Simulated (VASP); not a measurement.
A run of VASP 6.6.1:

Contents of INCAR:

```
ALGO = Normal
EDIFF = 1E-6
ENCUT = 520
GGA = PE
GGA_COMPAT = F
ISIF = 2
ISMEAR = 0
KPAR = 8
LASPH = T
LCHARG = F
LMAXMIX = 4
LORBIT = 11
LREAL = F
LSORBIT = T
LWAVE = F
MAGMOM = 0 0 0 0 0 0 0 0 0 0 0 0 0 0 0 0 0 0 0 0 0 0 0 0 0 0 0 0 0 0
NELM = 100
PREC = Accurate
SIGMA = 0.1
```

The input KPOINTS:

```
k-points
0
Gamma
  7 7 4
```

File POSCAR:

```
HfTaN3
1.0
    1.5293600000     -4.9536400000      0.0000000000
    1.5293600000      4.9536400000      0.0000000000
    0.0000000000      0.0000000000      7.3970900000
Hf Ta N
2 2 6
Direct
    0.7583600000      0.2416400000      0.7500000000
    0.2416400000      0.7583600000      0.2500000000
    0.4327760000      0.4327760000      0.5000000000
    0.5672240000      0.5672240000      0.0000000000
    0.4080860000      0.5919140000      0.7500000000
    0.5919140000      0.4080860000      0.2500000000
    0.1364190000      0.8579050000      0.5713870000
    0.1420950000      0.8635810000      0.9286130000
    0.8635810000      0.1420950000      0.0713870000
    0.8579050000      0.1364190000      0.4286130000
```

Contents of KPOINTS_OPT:

```
path GXSRAZGYX1A1TY,ZT
15
line-mode
reciprocal
 0.0000000000  0.0000000000  0.0000000000  G
 0.2738292613  0.2738292613  0.0000000000  X

 0.2738292613  0.2738292613  0.0000000000  X
 0.0000000000  0.5000000000  0.0000000000  S

 0.0000000000  0.5000000000  0.0000000000  S
 0.0000000000  0.5000000000  0.5000000000  R

 0.0000000000  0.5000000000  0.5000000000  R
 0.2738292613  0.2738292613  0.5000000000  A

 0.2738292613  0.2738292613  0.5000000000  A
 0.0000000000  0.0000000000  0.5000000000  Z

 0.0000000000  0.0000000000  0.5000000000  Z
 0.0000000000  0.0000000000  0.0000000000  G

 0.0000000000  0.0000000000  0.0000000000  G
-0.5000000000  0.5000000000  0.0000000000  Y

-0.5000000000  0.5000000000  0.0000000000  Y
-0.2738292613  0.7261707387  0.0000000000  X1

-0.2738292613  0.7261707387  0.0000000000  X1
-0.2738292613  0.7261707387  0.5000000000  A1

-0.2738292613  0.7261707387  0.5000000000  A1
-0.5000000000  0.5000000000  0.5000000000  T

-0.5000000000  0.5000000000  0.5000000000  T
-0.5000000000  0.5000000000  0.0000000000  Y

 0.0000000000  0.0000000000  0.5000000000  Z
-0.5000000000  0.5000000000  0.5000000000  T
```

Potentials or basis: VASP PAW PBE potentials, release 64 (Hf_pv, Ta_pv, N).

Launch:

```bash
$ cat potpaw_PBE.64/Hf_pv/POTCAR potpaw_PBE.64/Ta_pv/POTCAR potpaw_PBE.64/N/POTCAR > POTCAR
$ mpirun -np 8 vasp_ncl > vasp.out
```

Hardware: 8 MPI ranks on AMD EPYC 9R45 (Zen 5), with other jobs on the host.

Question: Estimate the wall time of this run.

Answer: Wall time 8 min on 8 MPI ranks on AMD EPYC 9R45 (Zen 5) (shared host), peak memory 1.5 GiB a rank. Counts: scf iterations 56, k points 57.
